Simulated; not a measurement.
# TiSe under changes of volume

One of the cells (22.991 Å³/atom); the others are scaled copies at fixed shape and fractional positions:

```
Ti Se
1.0
     4.23938    0.00000    0.00000
    -2.11969    3.67141    0.00000
     0.00000    0.00000    5.90865
Ti Se
2 2
Direct
  0.00000 0.00000 0.00000
  0.00000 0.00000 0.50000
  0.33333 0.66667 0.25000
  0.66667 0.33333 0.75000
```

The cell comes from a database or a generator and needn't be the stable form of this composition.

- Program: an electronic-structure code
- Functional: PBE
- Potentials or basis: built-in PAW
- Cutoff: 420 eV (not typed: the program's choice for these potentials)
- k mesh: 7 × 7 × 5
- Occupations: fermi-dirac, width 0.05 eV
- Spin: no spin polarisation

```tsv
volume (Å³/atom)	energy over the lowest point (meV/atom)	pressure (GPa)
21.612	0.00	-10.8
22.072	32.52	-11.7
22.531	?	?
22.991	104.76	-13.2
23.451	143.85	-13.8
23.911	184.53	-14.3
24.371	226.57	-14.8
```

**Question.** What does the run at 22.531 Å³/atom give?

**Answer.** Energy over the lowest point 67.55 meV/atom; pressure -12.5 GPa.

Worked out: A Birch-Murnaghan fit of order 3 (a polynomial in V^(-2/3)) to the other rows has no minimum within the range. It gives 67.51 meV/atom at 22.531 Å³/atom, against the run's 67.55, and -dE/dV = -12.6 GPa, against -12.5.

Energies are extrapolated to zero smearing.

Time and hardware: 7 timed runs behind this (PBE single point; inputs of 4 atoms) took 2.2 to 3.1 s of wall time each (median 2.5 s), on 2 threads of Arm Neoverse V2. Launch command: `dft run input.yaml --threads 2 --pin off --max-ram 5120MiB --backend cpu --events-out ev --progress --plain --runs-dir out`. The hosts were shared with other jobs. The program was a development build.
